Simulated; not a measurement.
**SrHfN2: a single-point run**

Aim: a sound single-point run of SrHfN2. The structure is shown as the input types it. The cell is built on a prototype (ordering on wurtzite) and needn't be the phase found in nature.

Computed with an electronic-structure code (density functional or hybrid calculation with the settings of its input, plane waves (as first typed), unless a step's input says otherwise).

3 further runs of the same task are left out: 3 that didn't finish.

**1. The system as given**

It takes space group P3m1 (No. 156, trigonal). Conventional cell: a = 3.683 Å, b = 3.683 Å, c = 6.212 Å, α = 90.00°, β = 90.00°, γ = 120.00°. Sr (site symmetry 3m) is surrounded by 3 N at 2.37 Å. Hf (site symmetry 3m) is surrounded by 4 N at 1.91 to 2.19 Å. N (site symmetry 3m) has 3 Hf at 2.19 Å as nearest neighbours. N (site symmetry 3m) has 1 Hf at 1.91 Å and 3 Sr at 2.37 Å as nearest neighbours.

Coordinates:

```
CELL_PARAMETERS angstrom
3.68264 0.00000 0.00000
-1.84132 3.18926 0.00000
0.00000 0.00000 6.21177
ATOMIC_POSITIONS crystal
Sr 0.33333 0.66667 0.98783
Hf 0.66667 0.33333 0.51303
N 0.33333 0.66667 0.42932
N 0.66667 0.33333 0.81982
```

**2. Running it**

input.yaml

```yaml
crystal:
  lattice:
    - [3.6826449205, 0.0, 0.0]
    - [-1.8413224603, 3.1892640543, 0.0]
    - [0.0, 0.0, 6.2117742813]
  atoms:
    - { symbol: Sr, position: [0.3333333333, 0.6666666667, -0.0121731984] }
    - { symbol: Hf, position: [0.6666666667, 0.3333333333, 0.513033367] }
    - { symbol: "N", position: [0.3333333333, 0.6666666667, 0.4293199658] }
    - { symbol: "N", position: [0.6666666667, 0.3333333333, 0.8198198656] }
kpoints:
  mp_grid: { grid: [6, 6, 4] }
hamiltonian:
  xc: pbe
scf:
  occupations: { method: fixed }
  n_extra_bands: 5
  max_iter: 74
output:
  forces: true
  stress: true
  eigenvalues: true
basis:
  ecutwfc: 80
```

The run is started by

```
> dft run input.yaml --threads 4 --pin off --max-ram 3686MiB --backend cpu --events-out ev --progress --plain --runs-dir out
```

**Question.** How will this run end, and is anything wrong with its input?

This run ends as converged, with warnings (band overlap at count, cutoff below recommended, metallic iterate). It gives a pressure of -164 GPa and a largest force of 23.0 eV/Å, which is large.

Look at the input: basis.ecutwfc is 80. With so few plane waves the basis is incomplete by a wide margin. The potentials' recommended cutoff is 420 eV.

To check: delete basis.ecutwfc (the default then holds).

Timing: of two timed runs behind this (inputs of 4 atoms), the shorter needed 0.56 s of wall time and the longer 1.4 s, on 4 threads (processor not recorded). Among them: PBE single point, 1.4 s. The program was a development build.
